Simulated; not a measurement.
All numbers below come from DFT PBE, scalar-relativistic, plane waves, PAW. Settings: cutoff 420 eV, Γ-centred meshes spaced at most about 0.3 Å⁻¹, and about 0.25 Å⁻¹ or finer for metals (2π included), Gaussian smearing. No spin polarisation.

Each guess is relaxed in cell and atoms at zero pressure, on a coarse mesh first where it starts far from rest and then on a converged one. The steps can't lower the symmetry of the start, but it can rise. Energies are static (0 K, no zero-point motion).

Two unrelaxed guesses for ScGa2AsP2:

A.

```
Sc Ga P As
1.0
     4.18874    0.00000    0.00000
    -2.09437    3.62756    0.00000
     0.00000    0.00000    8.34305
Sc Ga P As
1 2 2 1
Direct
  0.00000 0.00000 0.50000
  0.00000 0.00000 0.24148
  0.00000 0.00000 0.75852
  0.33333 0.66667 0.50000
  0.66667 0.33333 0.50000
  0.00000 0.00000 0.00000
```

B.

```
Sc Ga P As
1.0
     4.34534    0.00000    0.00000
     0.00000    4.34534    0.00000
     0.00000    0.00000    5.57803
Sc Ga P As
1 2 2 1
Direct
  0.00000 0.00000 0.50000
  0.00000 0.50000 0.00000
  0.50000 0.00000 0.00000
  0.50000 0.50000 0.27880
  0.50000 0.50000 0.72120
  0.00000 0.00000 0.00000
```

Question: Which guess leads to the lower structure, and by how much?

Answer: B ends lower, by 0.32 eV/atom. A: P6/mmm at 21.1 Å³/atom → P6/mmm at 31.6 Å³/atom; B: P4/mmm at 17.6 Å³/atom → P4/mmm at 21.0 Å³/atom. Counting As or P atoms around Ga and Sc (for each partner element, those within 1.25 times its shortest distance or 1.15 times the sum of covalent radii, where it is the nearest in units of that sum or under 1.3; a plus sign parts groups by distance over the sum of covalent radii), the end of A has Sc 6, Ga 1 and the end of B has Sc 2, Ga 2+4. The end of B holds P–P pairs (shortest 2.20 Å); in the end of A the shortest P–P distance is 2.65 Å, near bonding range too. End of A. Conventional cell: a = 4.594 Å, c = 10.366 Å. Sc is surrounded by 6 P at 2.65 Å and 2 Ga at 2.81 Å; Ga has 1 As at 2.37 Å and 1 Sc at 2.81 Å; P has 3 P at 2.65 Å and 3 Sc at 2.65 Å; As is surrounded by 2 Ga at 2.37 Å. End of B. Conventional cell: a = 4.951 Å, c = 5.150 Å. Sc has 2 As at 2.58 Å; around Ga lie 2 As at 2.48 Å and 4 P at 2.88 Å; P has 1 P at 2.20 Å and 4 Ga at 2.88 Å; As is surrounded by 4 Ga at 2.48 Å and 2 Sc at 2.58 Å.

Ends held by symmetry can be saddle points. Neither end is the lowest form computed: that has space group P-4m2 (No. 115) and lies 0.38 eV/atom below the better end. Even the lowest of the cells shown lies +0.06 eV/atom against the elements. Some types were kept out of the candidates beforehand, so the set may lack a known form.
